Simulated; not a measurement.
Level of theory: DFT PBE, scalar-relativistic, plane waves, PAW. Settings: cutoff 420 eV, Γ-centred meshes spaced at most about 0.3 Å⁻¹, and about 0.25 Å⁻¹ or finer for metals (2π included), Gaussian smearing. No spin polarisation in the final relaxations.

Temperature and zero-point effects are left out. All come from trial cells, and lower structures may exist.

Task: Order these relaxed structures of Ca3SiN by energy, lowest first, with the energy over the lowest of them.
A.

```cif
data_structure
_symmetry_space_group_name_H-M 'Pm-3m'
_symmetry_Int_Tables_number 221
_cell_length_a 4.7999
_cell_length_b 4.7999
_cell_length_c 4.7999
_cell_angle_alpha 90.000
_cell_angle_beta 90.000
_cell_angle_gamma 90.000
_cell_volume 110.59
loop_
_atom_site_label
_atom_site_type_symbol
_atom_site_symmetry_multiplicity
_atom_site_Wyckoff_symbol
_atom_site_fract_x
_atom_site_fract_y
_atom_site_fract_z
_atom_site_occupancy
Ca1 Ca 3 c 0.50000 0.50000 0.00000 1
Si1 Si 1 a 0.00000 0.00000 0.00000 1
N1 N 1 b 0.50000 0.50000 0.50000 1
```

B.

```cif
data_structure
_symmetry_space_group_name_H-M 'P4mm'
_symmetry_Int_Tables_number 99
_cell_length_a 4.4741
_cell_length_b 4.4741
_cell_length_c 7.5354
_cell_angle_alpha 90.000
_cell_angle_beta 90.000
_cell_angle_gamma 90.000
_cell_volume 150.84
loop_
_atom_site_label
_atom_site_type_symbol
_atom_site_symmetry_multiplicity
_atom_site_Wyckoff_symbol
_atom_site_fract_x
_atom_site_fract_y
_atom_site_fract_z
_atom_site_occupancy
Ca1 Ca 1 b 0.50000 0.50000 0.95231 1
Ca2 Ca 2 c 0.50000 0.00000 0.33599 1
Si1 Si 1 b 0.50000 0.50000 0.59187 1
N1 N 1 a 0.00000 0.00000 0.20825 1
```

C.

```cif
data_structure
_symmetry_space_group_name_H-M 'P-62m'
_symmetry_Int_Tables_number 189
_cell_length_a 6.9358
_cell_length_b 6.9358
_cell_length_c 3.7885
_cell_angle_alpha 90.000
_cell_angle_beta 90.000
_cell_angle_gamma 120.000
_cell_volume 157.83
loop_
_atom_site_label
_atom_site_type_symbol
_atom_site_symmetry_multiplicity
_atom_site_Wyckoff_symbol
_atom_site_fract_x
_atom_site_fract_y
_atom_site_fract_z
_atom_site_occupancy
Ca1 Ca 3 f 0.32974 0.00000 0.00000 1
Si1 Si 1 b 0.00000 0.00000 0.50000 1
N1 N 1 a 0.00000 0.00000 0.00000 1
```

Result: A (0 meV/atom), C (529 meV/atom), B (789 meV/atom). Forms: A antiperovskite type, Pm-3m; C P-62m; B P4mm. Counting Ca or Si atoms around N (for each partner element, those within 1.25 times its shortest distance or 1.15 times the sum of covalent radii, where it is the nearest in units of that sum or under 1.3): A has N 6; C has N 5; B has N 4.

Cells relaxed within their symmetry can be saddle points. Some types were kept out of the candidates beforehand, so the set may lack a known form.

Cost: 3 of the runs behind this (PBE cell relaxation; inputs of 5 atoms) took 13 s to 2.6 min of wall time each, on one thread of Arm Neoverse V1. Launch command: `dft run input.yaml --threads 1 --pin off --max-ram 2560MiB --backend cpu --events-out ev --progress --plain --runs-dir out`. The hosts were shared with other jobs. The program was a development build.
